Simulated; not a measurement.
## What DFT gives for YB$_{2}$C$_{2}$

```
CELL_PARAMETERS angstrom
3.68791 0.00000 0.00000
0.00000 3.68791 0.00000
0.00000 0.00000 7.64611
ATOMIC_POSITIONS crystal
C 0.17300 0.50000 0.25000
C 0.50000 0.82700 0.75000
C 0.82700 0.50000 0.25000
C 0.50000 0.17300 0.75000
Y 0.00000 0.00000 0.00000
Y 0.00000 0.00000 0.50000
B 0.50000 0.22600 0.25000
B 0.22600 0.50000 0.75000
B 0.50000 0.77400 0.25000
B 0.77400 0.50000 0.75000
```

The numbers come from plane-wave PAW DFT: r2SCAN, no spin polarisation, 500 eV, 9×9×5 Γ-centred k points, cold occupations (width 0.2479 eV). Nothing was relaxed.

**Question.** Metal or insulator?

**Answer.** It is a metal, with about 2.4 states/eV a cell as the mean within 0.25 eV of the Fermi level, mostly Y d (43 %), B p (27 %) and C p (23 %).

**Question.** Where is the largest force?

**Answer.** The largest is on C1 (and as large on other atoms): 6.51 eV/Å, components (6.51, 0.00, 0.00). It makes 180° with the line to a nearest neighbour, C3 at 1.28 Å, pointing away from it.

**Question.** Is the cell too large or too small?

**Answer.** The pressure is 11.2 GPa (compression positive), so with the atoms held at these fractions the cell would first expand; the forces are large, so a full relaxation may end otherwise. The principal stresses -9.9, 21.7, 21.7 GPa differ, so its shape would change too.

**Question.** Which element gives electrons and which takes them?

**Answer.** Bader charges in e: Y +1.80, B +0.75, C -1.65. In the mean Y gives up most and C takes most.

Origin: a known structure type with other elements, at an estimated volume, so it need not be a known compound. Caveats: atoms or cell far from equilibrium; wide smearing.

The run behind this (10 atoms in its input) took 2.1 min on one thread (processor not recorded). The program was a development build.
